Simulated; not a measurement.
K, hcp: geometry optimisation

Computed with an electronic-structure code, DFT, RPBE, plane waves (420 eV) with PAW, scalar-relativistic. The PAW files were generated under PBE, with cores re-solved for the functional.

k-point mesh 8×8×4, Fermi-Dirac smearing 0.1 eV, no spin polarisation. Cell and atoms relax.

Starting structure:

```xyz
2
Lattice="4.6549 0.0000 0.0000 -2.3275 4.0313 0.0000 0.0000 0.0000 7.6015" Properties=species:S:1:pos:R:3 pbc="T T T"
K     0.0000    2.6875    1.9004
K     2.3275    1.3438    5.7011
```

Problem. What cell does the relaxation end in?

Solution. P6_3/mmc with a = 4.854 Å, c = 7.918 Å (c/a = 1.631); 80.78 Å³ per atom against 71.32 at the start (13.3 %).

Problem. How much energy does the relaxation gain?

Solution. 13.4 meV per atom.

Run time: the RPBE relaxation behind this (2 atoms in its input) took 6.4 s on 2 threads (processor not recorded). The program was a development build.
